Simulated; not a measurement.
**YbPd (CsCl type): zero-pressure volume and bulk modulus with PBEsol**

Aim: take the cell of YbPd (CsCl type) to zero pressure with PBEsol, then fit an equation of state.

Computed with an electronic-structure code (DFT PBEsol, scalar-relativistic, plane waves, PAW, unless a step's input says otherwise).

1 further run of the same task is left out (it didn't finish).

### 1 The structure to begin with

The structure is cubic, space group Pm-3m (No. 221). The conventional cell has a = 3.447 Å, b = 3.447 Å, c = 3.447 Å, α = 90.00°, β = 90.00°, γ = 90.00°. Yb (site symmetry m-3m) has 8 Pd at 2.99 Å as nearest neighbours. Around Pd (site symmetry m-3m) lie 8 Yb at 2.99 Å.

Structure file:

```cif
data_structure
_symmetry_space_group_name_H-M 'Pm-3m'
_symmetry_Int_Tables_number 221
_cell_length_a 3.4470
_cell_length_b 3.4470
_cell_length_c 3.4470
_cell_angle_alpha 90.000
_cell_angle_beta 90.000
_cell_angle_gamma 90.000
_cell_volume 40.96
loop_
_atom_site_label
_atom_site_type_symbol
_atom_site_symmetry_multiplicity
_atom_site_Wyckoff_symbol
_atom_site_fract_x
_atom_site_fract_y
_atom_site_fract_z
_atom_site_occupancy
Yb1 Yb 1 a 0.00000 0.00000 0.00000 1
Pd1 Pd 1 b 0.50000 0.50000 0.50000 1
```

At PBE, an earlier run found 3.93 GPa for this cell of 20.478 Å³/atom (8×8×8 mesh), a metal on this mesh. The cell is compressed at this level.

### 2 At the given cell

The input, input.yaml:

```yaml
crystal:
  lattice:
    - [3.4470001228, 0.0, 0.0]
    - [0.0, 3.4470001228, 0.0]
    - [0.0, 0.0, 3.4470001228]
  atoms:
    - { symbol: Yb, position: [0.0, 0.0, 0.0] }
    - { symbol: Pd, position: [0.5, 0.5, 0.5] }
basis:
  ecutwfc: 420
  ecutrho_ratio: 4
kpoints:
  mp_grid: { grid: [8, 8, 8] }
hamiltonian:
  xc: pbesol
scf:
  occupations: { method: gaussian, width: 0.05 }
output:
  forces: true
  stress: true
  eigenvalues: true
```

The run is started by

```console
dft run input.yaml --threads 4 --pin off --max-ram 6144MiB --backend cpu --events-out ev --progress --plain --runs-dir out
```

After this run come: A step to a new volume; A step to a new volume; Volume × 0.98 of the new zero; Volume × 1.02 of the new zero; Volume × 0.96 of the new zero; Volume × 1.04 of the new zero.

Before running it: what results should come out? Wanted: V0; B0; gap on the mesh.

As calculated:

| quantity | value |
| --- | --- |
| V0 | 20.156 Å³/atom |
| B0 | 81 GPa |
| gap on the mesh | none (metal) |
| time in all | 5.1 s |

What this shows: PBEsol puts the minimum at 20.16 Å³/atom, -1.6 % from the cell given, which stood at 3.9 GPa under PBE, with a bulk modulus of 81 GPa. The PAW datasets were made for PBE. Spin polarisation wasn't allowed in this run. No U acts on the 4f shell, so its levels can lie too near the Fermi level. Spin–orbit coupling is left out, though the cell holds Yb; it splits the 4f levels.

Wall time of the runs with 2 atoms in the input, where recorded: PBE single point, 0.68 s; PBEsol single point (7 runs), 0.7 to 0.74 s each. They ran on 4 threads of Arm Neoverse V2. The times give a sense of scale, and aren't a controlled comparison. The hosts were shared, so the times are rough. The program was a development build.
